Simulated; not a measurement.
All numbers below come from an electronic-structure code, DFT PBE, scalar-relativistic, plane waves, PAW. Settings: cutoff 420 eV, Γ-centred meshes spaced at most about 0.3 Å⁻¹, and about 0.25 Å⁻¹ or finer for metals (2π included), Gaussian smearing. No spin polarisation.

All energies are static (0 K, no zero-point motion).

Two relaxed structures of HfSi₃W:

A.

```
Hf Si W
1.0
    -1.60157    1.60157    7.46412
     1.60157   -1.60157    7.46412
     1.60157    1.60157   -7.46412
Hf Si W
1 3 1
Direct
  0.00591 0.00591 0.00000
  0.38118 0.38118 0.00000
  0.61910 0.61910 0.00000
  0.20300 0.20300 0.00000
  0.79080 0.79080 0.00000
```

B.

```
Hf Si W
1.0
    -1.71899    1.71899    6.66981
     1.71899   -1.71899    6.66981
     1.71899    1.71899   -6.66981
Hf Si W
1 3 1
Direct
  0.61148 0.61148 0.00000
  0.01233 0.01233 0.00000
  0.82070 0.82070 0.00000
  0.42311 0.42311 0.00000
  0.24439 0.24439 0.00000
```

Question: Which is lower in energy, and by how much?

Answer: A is lower, by 107 meV/atom. A has space group I4mm (No. 107), 15.3 Å³/atom and no gap on its mesh; B has space group I4mm (No. 107), 15.8 Å³/atom and no gap. Counting Si atoms around Hf and W (those within 1.25 times the shortest such distance or 1.15 times the sum of covalent radii; a plus sign parts nearer from farther groups), A has Hf 9, W 9 and B has Hf 1+5, W 1+4+1. In A, around Hf lie 9 Si at 2.83–2.94 Å, 4 Hf at 3.20 Å and 1 W at 3.21 Å; Si on its first site has 4 W at 2.64 Å, 1 Si at 2.66 Å, 4 Hf at 2.93 Å and 4 Si at 3.20 Å; W has 9 Si at 2.56–2.64 Å, 4 W at 3.20 Å and 1 Hf at 3.21 Å; 2 more sites not described. In B, Hf is surrounded by 1 Si at 2.51 Å, 5 Si at 2.77–2.79 Å and 4 W at 3.01 Å; Si on its first site is surrounded by 5 Si at 2.56–2.71 Å and 4 Hf at 2.77 Å; around W lie 1 Si at 2.38 Å, 4 Si at 2.64 Å, 4 Hf at 3.01 Å and 1 Si at 3.10 Å; 2 more sites not described. Both come from invented guesses.

Spin–orbit coupling, which can matter for Hf and W, is left out. Cells relaxed within their symmetry can be saddle points.
